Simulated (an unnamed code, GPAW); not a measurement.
# CaI$_{2}$ with PBE in single-zeta orbitals from a Python script

These are simulated results from GPAW 26.7.0, not measurements. The cell was built from a prototype and was relaxed with r2SCAN+rVV10 in plane waves (unnamed code). Not every such cell is a known phase. All runs are without spin polarisation.

Space group P-3m1 (No. 164), trigonal; conventional cell a = 4.468 Å, c = 6.973 Å, 40.19 Å³ an atom. Around Ca lie 6 I at 3.13 Å; around I lie 3 Ca at 3.13 Å.

The basis is minimal: single zeta, one radial function for each shell that the log's basis lists. It describes the filled bands fairly and the empty ones poorly.

Input script:

```python
import json
from ase import Atoms
from gpaw import GPAW, PW, FermiDirac

atoms = Atoms(['Ca', 'I', 'I'],
              cell=[[4.467996, 0.0, 0.0], [-2.233998, 3.869398, -0.0], [0.0, -0.0, 6.973182]],
              scaled_positions=[[-0.0, -0.0, -0.0], [0.333333, 0.666667, 0.254095], [0.666667, 0.333333, 0.745905]],
              pbc=True)
calc = GPAW(mode='lcao', basis='sz(dzp)', h=0.2, xc='PBE', kpts={'size': (6, 6, 2), 'gamma': True},
            occupations=FermiDirac(0.02), maxiter=100, legacy_gpaw=True, txt='gpaw.txt')
atoms.calc = calc
res = {'energy': atoms.get_potential_energy(force_consistent=True)}
res['electrons'] = calc.get_number_of_electrons()
res['k'] = calc.get_ibz_k_points().tolist()
res['levels'] = [calc.get_eigenvalues(kpt=i).tolist() for i in range(len(res['k']))]
points = [[0.0, 0.0, 0.0], [0.5, 0.0, 0.0], [0.333333, 0.333333, 0.0], [0.0, 0.0, 0.5], [0.5, 0.0, 0.5], [0.333333, 0.333333, 0.5], [0.0, 0.5, 0.0]]
bands = calc.fixed_density(kpts=points, symmetry='off', txt='bands.txt')
res['points'] = [bands.get_eigenvalues(kpt=i).tolist() for i in range(len(points))]
json.dump(res, open('results.json', 'w'))
print('free energy (eV):', round(res['energy'], 5))
```

Command: `python run.py`.

The log gpaw.txt, trimmed of paths, versions and times, then the last line on the terminal. An iter line gives the energy in eV and the logarithms of the changes of orbitals (plane waves alone) and density (c: converged):

```
___ ___ ___ _ _ _
 |   |   |_  | | | |

 | | | | | . | | | |

 |__ |  _|___|_____|  26.7.0
 |___|_|

Input parameters:
  basis: sz(dzp)
  h: 0.2
  kpts: {gamma: True,
         size: (6, 6, 2)}
  maxiter: 100
  mode: lcao
  occupations: {fixmagmom: False,
                name: fermi-dirac,
                width: 0.02}
  xc: PBE

System changes: positions, numbers, cell, pbc, initial_charges, initial_magmoms

Initialize ...

species:
  Ca:
    name:    Calcium
    Z:       20.0
    valence: 10
    core:    10
    charge:  0.0  # [|e|]
    compensation charges:
      type: gauss
      rc: 0.37  # [Å]
      lmax: 2
    cutoffs:
      filter: 2.10  # [Å]
      core: 1.17  # [Å]
    projectors
    | kind |    occ | energy [eV] | rcut [Å] |

    |------|--------|-------------|----------|

    |   3s |  2.000 |     -47.086 |    1.175 |

    |   4s |  2.000 |      -3.766 |    1.175 |

    |   3p |  6.000 |     -28.008 |    1.154 |

    |    p |        |      -0.797 |    1.154 |

    |    d |        |       0.000 |    0.937 |

    LCAO basis set for Ca:
      Name: sz(dzp)
      Number of radial functions: 5
      Number of spherical harmonics: 13
        l=0, rc=3.8906 Bohr: 3s-sz confined orbital
        l=0, rc=10.7812 Bohr: 4s-sz confined orbital
        l=1, rc=4.4531 Bohr: 3p-sz confined orbital
        l=1, rc=13.9219 Bohr: 4p-sz confined orbital
        l=2, rc=8.8594 Bohr: 3d-sz confined orbital
      Number of RI-basis functions 0

  I:
    name:    Iodine
    Z:       53.0
    valence: 7
    core:    46
    charge:  0.0  # [|e|]
    compensation charges:
      type: gauss
      rc: 0.37  # [Å]
      lmax: 2
    cutoffs:
      filter: 2.06  # [Å]
      core: 2.90  # [Å]
    projectors
    | kind |    occ | energy [eV] | rcut [Å] |

    |------|--------|-------------|----------|

    |   5s |  2.000 |     -17.382 |    1.164 |

    |   5p |  5.000 |      -7.088 |    1.164 |

    |    s |        |       9.829 |    1.164 |

    |    p |        |      20.123 |    1.164 |

    |    d |        |       0.000 |    1.164 |

    LCAO basis set for I:
      Name: sz(dzp)
      Number of radial functions: 2
      Number of spherical harmonics: 4
        l=0, rc=5.8750 Bohr: 5s-sz confined orbital
        l=1, rc=7.5156 Bohr: 5p-sz confined orbital
      Number of RI-basis functions 0

Reference energy: -405592.460565  # eV

Spin-paired calculation

Convergence criteria:
 Maximum [total energy] change in last 3 cyles: 0.0005 eV / valence electron
 Maximum integral of absolute [dens]ity change: 0.0001 electrons / valence electron
 Maximum integral of absolute [eigenst]ate change: 4e-08 eV^2 / valence electron
 Maximum number of scf [iter]ations: 100
 (Square brackets indicate name in SCF output, whereas a 'c' in
 the SCF output indicates the quantity has converged.)

Symmetries present (total): 2

  ( 1  0  0)  (-1  0  0)
  ( 0  1  0)  ( 0 -1  0)
  ( 0  0  1)  ( 0  0 -1)

72 k-points: 6 x 6 x 2 Monkhorst-Pack grid + [1/12,1/12,1/4]
40 k-points in the irreducible part of the Brillouin zone
       k-points in crystal coordinates                weights
   0:     0.00000000    0.00000000    0.00000000          1/72
   1:     0.00000000    0.00000000    0.50000000          1/72
   2:     0.00000000    0.16666667    0.00000000          2/72
   3:     0.00000000    0.16666667    0.50000000          2/72
   4:     0.00000000    0.33333333    0.00000000          2/72
   5:     0.00000000    0.33333333    0.50000000          2/72
   6:     0.00000000    0.50000000    0.00000000          1/72
   7:     0.00000000    0.50000000    0.50000000          1/72
   8:     0.16666667   -0.33333333    0.00000000          2/72
   9:     0.16666667   -0.33333333    0.50000000          2/72
          ...
  39:     0.50000000    0.50000000    0.50000000          1/72

Wave functions: LCAO
  Diagonalizer: Serial LAPACK
  Atomic Correction: dense with blas
  Data-type: complex

Occupation numbers: Fermi-Dirac:
  width: 0.0200  # eV

Eigensolver
   LCAO using direct dense diagonalizer

Densities:
  Coarse grid: 20*20*36 grid
  Fine grid: 40*40*72 grid
  Total Charge: 0.000000

Density mixing:
  Method: separate
  Backend: msr1
  Linear mixing parameter: 0.05
  old densities: 10
  Width of damping distribution: 1.1
  Damping of long wavelength oscillations: 20

Hamiltonian:
  XC and Coulomb potentials evaluated on a 40*40*72 grid
  Using the PBE Exchange-Correlation functional
  Interpolation: tri-quintic (5. degree polynomial)
  Poisson solver: FastPoissonSolver using
    Stencil: 8*3+1=25 point O(h^6) finite-difference Laplacian
    FFT axes: [np.int64(0), np.int64(1), np.int64(2)]
    FST axes: []

XC parameters: PBE with 2 nearest neighbor stencil

Total number of cores used: 1

Number of atoms: 3
Number of atomic orbitals: 21
Number of bands in calculation: 13
Number of valence electrons: 24
Bands to converge: occupied
Positions:
   0 Ca     0.000000    0.000000    0.000000    ( 0.0000,  0.0000,  0.0000)
   1 I     -0.000002    2.579600    1.771851    ( 0.0000,  0.0000,  0.0000)
   2 I      2.234000    1.289798    5.201331    ( 0.0000,  0.0000,  0.0000)

Unit cell:
           periodic     x           y           z      points  spacing
  1. axis:    yes    4.467996    0.000000    0.000000    20     0.1935
  2. axis:    yes   -2.233998    3.869398   -0.000000    20     0.1935
  3. axis:    yes    0.000000   -0.000000    6.973182    36     0.1937

  Lengths:   4.467996   4.467996   6.973182
  Angles:   90.000000  90.000000 120.000000

Effective grid spacing dv^(1/3) = 0.2031

iter:   1    -8.880729        c
iter:   2    -8.863321        c -1.41
iter:   3    -8.783571        c -1.44
iter:   4    -8.783378        c -2.08
iter:   5    -8.783450c       c -2.81
iter:   6    -8.783425c       c -3.22
iter:   7    -8.783425c       c -4.47c

Converged after 7 iterations.

Energy contributions relative to reference atoms: (reference = -405592.460565)

Kinetic:        +23.888221
Potential:      -20.740937
External:        +0.000000
XC:             -11.834796
Entropy (-ST):   -0.000000
Local:           -0.095913
SIC:             +0.000000
--------------------------
Free energy:     -8.783425
Extrapolated:    -8.783425

Showing only first 2 kpts
 Kpt  Band  Eigenvalues  Occupancy
  0    10      1.79072    2.00000
  0    11      2.11681    2.00000
  0    12      6.35976    0.00000

  1    10      1.65289    2.00000
  1    11      1.65329    2.00000
  1    12      6.39463    0.00000

Fermi level: 3.86344

Gap: 3.793 eV
Transition (v -> c):
  (s=0, k=0, n=11, [0.00, 0.00, 0.00]) -> (s=0, k=39, n=12, [0.50, 0.50, 0.50])
Direct/indirect transitions are different
Direct gap: 4.243 eV
Transition at: (s=0, k=0, n=11, [0.00, 0.00, 0.00])

free energy (eV): -8.78343
```

The gap in the log is over the mesh alone; results.json adds the listed points. PBE in single-zeta orbitals gives a gap of 3.79 eV. On the same cell, plane-wave PBE (unnamed code, 6×6×4 k points and the special points) gives a gap of 3.47 eV and r2SCAN a gap of 3.94 eV; on shared hosts these took about 4.8 and 10 core-seconds on the 3-atom cell. Spin-orbit coupling, left out in all these runs, can cut or reorder the gap by tenths of an eV, up to about 1 eV with Pb or Bi.

Spin-orbit coupling is left out, which matters wherever the heavy atoms make up the band edges.
